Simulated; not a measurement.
**Settings compared: ZrIr**

Launch command:

```bash
dft run input.yaml --threads 1 --pin off --max-ram 2560MiB --backend cpu --events-out ev --progress --plain --runs-dir out
```

Input:

```yaml
crystal:
  lattice:
    - [3.13191, 0.0, 0.0]
    - [0.0, 3.13191, 0.0]
    - [0.0, 0.0, 3.13191]
  atoms:
    - { symbol: Ir, position: [0.5, 0.5, 0.5] }
    - { symbol: Zr, position: [0.0, 0.0, 0.0] }
  symmetry: { tolerance: 0.0003 }
kpoints:
  mp_grid: { grid: [6, 6, 6], shift: [0, 0, 0] }
magnetization:
  spin_polarized: false
scf:
  occupations: { method: methfessel_paxton, width: 0.0298 }
hamiltonian:
  pseudopotentials: { kind: paw }
  xc: pbe
basis:
  ecutwfc: 420
output:
  forces: true
  stress: true
  eigenvalues: true
```

Origin of the cell: a known structure type with other elements, at an estimated volume, so it need not be a known compound.

Output of this run (shortened):

```
Pseudopotentials: kind: paw
Pseudopotential: Ir, paw, valence charge 17, recommended cutoff 420 eV (normal), Ir.paw
Pseudopotential: Zr, paw, valence charge 12, recommended cutoff 420 eV (normal), Zr.paw
Functional definition: PBE
  exchange = pbe_x(kappa = kappa, mu = beta*pi^2/3)
  correlation = pbe_c(beta = beta)
Crystal: 2 atoms, lattice volume = 30.720 Å³
Basis set: ecut = 420 eV, 619 PW (Γ), exchange–correlation on 48×48×48 points (8 copies of the dense FFT grid, shifted against one another)
Bands: 19, of which v1, the nominal top of the filled ones, is band 15 counted from 1 (14 counted from 0)
Symmetry: 48 space group operations
Space group: Pm-3m (ITA 221), of the structure as read, at distance tolerance 9.4e-4 Å
k-points: 20 of 216
[… 4 lines left out …]
Initial density: superposition of atomic densities (neutral atoms: chi_scale 0, normalization atom), corrected by the library's trained network
Functional: x = pbe(κ = 0.804, μ = 0.219515), c = pbe(β = 0.066725)
SCF iter   1: F=—  HF=-16120.049738 eV  Δρ=1.30e-2  dr2=7.07e-2
SCF iter   2: F=—  HF=-16120.040201 eV  S|Δr|=    0.00e0  Δρ=4.21e-3  dr2=5.59e-3  defer=2
SCF iter   3: F=—  HF=-16120.039890 eV  S|Δr|=    0.00e0  Δρ=2.84e-3  dr2=3.93e-3  defer=9
SCF iter   4: F=—  HF=-16120.039694 eV  S|Δr|=    0.00e0  Δρ=1.14e-3  dr2=5.74e-4  defer=9
SCF iter   5: F=—  HF=-16120.039675 eV  S|Δr|=    0.00e0  Δρ=8.53e-4  dr2=3.23e-4  defer=9
SCF iter   6: F=—  HF=-16120.039657 eV  S|Δr|=    0.00e0  Δρ=3.69e-4  dr2=6.23e-5  defer=9
SCF iter   7: F=—  HF=-16120.039649 eV  S|Δr|=    0.00e0  Δρ=1.65e-5  dr2=1.10e-7  defer=9
SCF iter   8: F=—  HF=-16120.039649 eV  S|Δr|=    0.00e0  Δρ=1.83e-5  dr2=1.63e-7
SCF iter   9: F=-16120.039649 eV  HF=-16120.039649 eV  S|Δr|=    0.00e0  Δρ=1.19e-6  dr2=7.17e-10
SCF 1 converged in 9 iterations: F = -16120.039649 eV  dr2 = 7.17e-10
SCF converged after 9 iterations
Stability not checked: this state was not tested for a lower state beside it, because cold or Methfessel-Paxton smearing, or corrected tetrahedra, fill the levels in a way that the test cannot read (fill_not_monotonic; […]
Free energy (F): -16120.039649 eV
Harris-Foulkes:  -16120.039649 eV  (|F-HF|=5.95e-10)
Internal energy: -16120.038460 eV  (E = F + TS)
E sigma→0 (E₀):  -16120.039352 eV
Entropy (-TS):   -0.001188 eV (-0.594 meV/atom)
Fermi energy:    23.146293 eV
--- Per-component energies (eV) ---
  E_band       = -117.360694
  E_kinetic    = 970.364454
  E_local      = -1679.421118  (includes V_loc(G=0)·N_el)
  E_nonlocal   = 154.229087
  E_hartree    = 624.878509
  E_xc         = -434.948026
  E_vxc        = -498.140890  (∫ρ·V_xc dr)
  E_paw        = -12178.713670  (= ΣΔE_a)
  E_vpaw       = -314.148639  (= ΣTr[D̂ρ^β])
  E_aug_tail   = 0.000091  (compensation charges beyond the density's cutoff)
  E_ewald      = -3576.427789
  E_smearing   = -0.001188  (= −TS)
  Σ components = -16120.039649   (vs F -16120.039649, Δ=0.00e0)
--- Forces (eV/Å), atoms counted from 1 ---
  atom   1  Ir     0.000000    -0.000000    -0.000000
  atom   2  Zr    -0.000000    -0.000000    -0.000000
  max |Σ_I F_I| component: 0.0 eV/Å
--- Stress (GPa, compression-positive) ---
       45.282357       0.000000       0.000000
        0.000000      45.282357       0.000000
        0.000000       0.000000      45.282357
  P = ⅓ Tr σ = 45.2824 GPa (452.824 kbar)
```

The same input was run again with these changes:

1. `scf.eigensolver.kind` default → davidson; `scf.algorithm` default → direct_min; `scf.occupations.width` 0.0298 → default; `scf.occupations.method` methfessel_paxton → tetrahedron_uncorrected
2. `scf.algorithm` default → density_mixing; `basis.ecutwfc` 420 → "51.4 Ry"; `basis.ecutrho_ratio` default → 6
3. `scf.algorithm` default → direct_min
4. `magnetization` { spin_polarized: false } → { spin_polarized: true } (starts: small); `hamiltonian.dispersion` default → d3bj; typed moments: Ir1 0.2, Zr2 0.2

| run | end | SCF iterations | P (GPa) | max force component (eV/Å) | moment (μB) | ΔE(σ→0) (meV/atom) |
| --- | --- | --- | --- | --- | --- | --- |
| base | converged | 9 | 45.28 | 0.000 | – | 0 |
| 1 | input refused | 0 | – | – | – | – |
| 2 | converged | 9 | 45.27 | 0.000 | – | -1.93 |
| 3 | converged | 9 | 45.28 | 0.000 | – | 0.00 |
| 4 | converged | 17 | 36.81 | 0.000 | 0.18 | – |

Energies are compared only where functional, datasets, charge and starting cell are the same.

Caveats of the base run: no moments, though an odd count or open d shells may carry them; no spin-orbit coupling, though heavy elements are present; the given cell is far from equilibrium, with atoms too close or a volume far off; the k mesh is coarse if the cell is a metal.

Time of the base run: 1.5 s on 1 thread of Arm Neoverse V1, with other jobs on the host, peak memory 0.28 GiB, from the program's own first density.
